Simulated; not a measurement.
This run works on a generated trial structure, not on a known crystal.

Input and command of a plane-wave DFT calculation:

```yaml
crystal:
  lattice:
    - [5.9055920828, -0.0012187086, 0.0090834778]
    - [-0.2978565427, 6.8424830169, 0.028338003]
    - [-0.0134895165, -1.6119525367, 11.627185332]
  atoms:
    - { symbol: Li, position: [0.7084440003, 0.0029861617, 0.7274904417] }
    - { symbol: Li, position: [0.7087565696, 0.9968442333, 0.2725336948] }
    - { symbol: Ga, position: [0.7076560101, 1.0000442132, 1.0001171091] }
    - { symbol: Ga, position: [0.2086171996, 5.98091e-05, 0.4998530335] }
    - { symbol: Br, position: [0.9950937039, 0.2108905706, 0.6279311841] }
    - { symbol: Br, position: [0.9322070363, 0.1976980151, 0.1391747376] }
    - { symbol: Br, position: [0.5031855133, 0.1988022417, 0.8927309878] }
    - { symbol: Br, position: [0.4436001112, 0.207971918, 0.402656289] }
    - { symbol: Br, position: [0.4218532096, 0.7922571232, 0.5973044009] }
    - { symbol: Br, position: [0.4832996749, 0.8007739734, 0.1074864228] }
    - { symbol: Br, position: [0.9128161145, 0.8031227013, 0.860900816] }
    - { symbol: Br, position: [0.9744708567, 0.7885490395, 0.3718208824] }
basis:
  ecutwfc: 420
kpoints:
  mp_grid: { grid: [4, 4, 2] }
hamiltonian:
  xc: pbe
scf:
  occupations: { method: gaussian, width: 0.02 }
output:
  forces: true
  stress: true
  eigenvalues: true
  write_density: true
  write_potential: true
  elf: true
  volumetric_format: npy
relax:
  adjacent_minimum: "off"
  f_tol: 0.01
  max_steps: 30
  cell: { stress_tol: 0.1, fix: [volume] }
```

```bash
dft run input.yaml --threads 1 --pin off --max-ram 2560MiB --backend cpu --events-out ev --progress --plain --runs-dir out
```

Processor: Arm Neoverse V1, 1 thread, on a host shared with other jobs.

Question: Estimate time, memory and problem size.

Answer: About 4.6 min, peak memory 0.76 GiB. It solves 56 bands at 20 k points (after reduction by symmetry) with about 9191 plane waves, in 31 SCF iterations over 5 ionic steps.
